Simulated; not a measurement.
Elements on the sites of an ideal hcp lattice, at a guessed lattice constant:

```xyz
16
Lattice="2.8537 -4.9427 0.0000 2.8537 4.9427 0.0000 0.0000 0.0000 9.1317" Properties=species:S:1:pos:R:3 pbc="T T T"
Si    2.8537   -3.2951    5.7073
Si    2.8537    1.6476    1.1415
Si    2.8537    3.2951    3.4244
Si    2.8537    3.2951    7.9902
Ti    1.4268   -0.8237    5.7073
Ti    2.8537   -3.2951    1.1415
Ti    4.2805   -0.8237    5.7073
Ti    2.8537   -1.6476    3.4244
Ti    2.8537   -1.6476    7.9902
Ti    1.4268    0.8237    3.4244
Zn    1.4268   -0.8237    1.1415
Zn    2.8537    1.6476    5.7073
Zn    4.2805   -0.8237    1.1415
Zn    1.4268    0.8237    7.9902
Zn    4.2805    0.8237    3.4244
Zn    4.2805    0.8237    7.9902
```

Cell and atoms were relaxed without symmetry on coarser meshes and computed once more. Level of theory: DFT PBE, scalar-relativistic, plane waves, PAW.

Plane waves to 420 eV, a k mesh through Γ of 7×7×4 on the computed 16-atom cell and Gaussian smearing (0.10 eV); no spin polarisation.

The relaxation ran on 3×3×2 (shifted) and then 5×5×2 k points with a smearing of 0.1 eV, from sites shaken by 0.02 Å.

Q: What does the relaxation give?

A: A volume of 15.01 Å³/atom and no gap on the mesh. It lies 0.30 eV/atom below the elements' standard states (static lattices, no corrections for gases). The atoms leave their sites by 1.04 Å (root mean square) and 1.65 Å at most, and the cell stretches by up to 6.1 % at fixed volume, so the lattice hasn't survived.

```xyz
16
Lattice="2.7145 -4.8999 0.0234 2.5488 4.8053 0.0321 0.0902 0.0087 9.4076" Properties=species:S:1:pos:R:3 pbc="T T T"
Si    3.6695   -3.0887    5.5144
Si    1.0871    1.9390    0.9249
Si    3.2269    3.0092    3.9283
Si    2.7855    2.7906    8.5526
Ti    2.3911   -0.7284    5.6510
Ti    3.7026    2.0037    1.5566
Ti    2.3061    4.1378    6.1555
Ti    3.3459   -1.7141    3.2710
Ti    2.8765   -2.1786    8.0004
Ti    1.6281    0.6108    3.2183
Zn    5.0631   -0.4485    1.4350
Zn    3.5803    1.6820    6.2422
Zn    2.4730   -0.5085    0.9047
Zn    1.4460    0.2983    8.0373
Zn    4.2762    0.7078    3.9435
Zn    4.0241    0.3178    8.4481
```

Timing: 4 of the runs behind this (inputs of 2 to 16 atoms) took 1.4 s to 2.8 min of wall time each, on 1 to 4 threads of AMD EPYC 7571 (where recorded). For example: PBE single point, 2.8 min on 4 threads. Launch command of the longest: `dft run input.yaml --threads 4 --pin off --max-ram 9216MiB --backend cpu --events-out ev --progress --plain --runs-dir out`. Some hosts were shared, so the times are rough. The program was a development build.
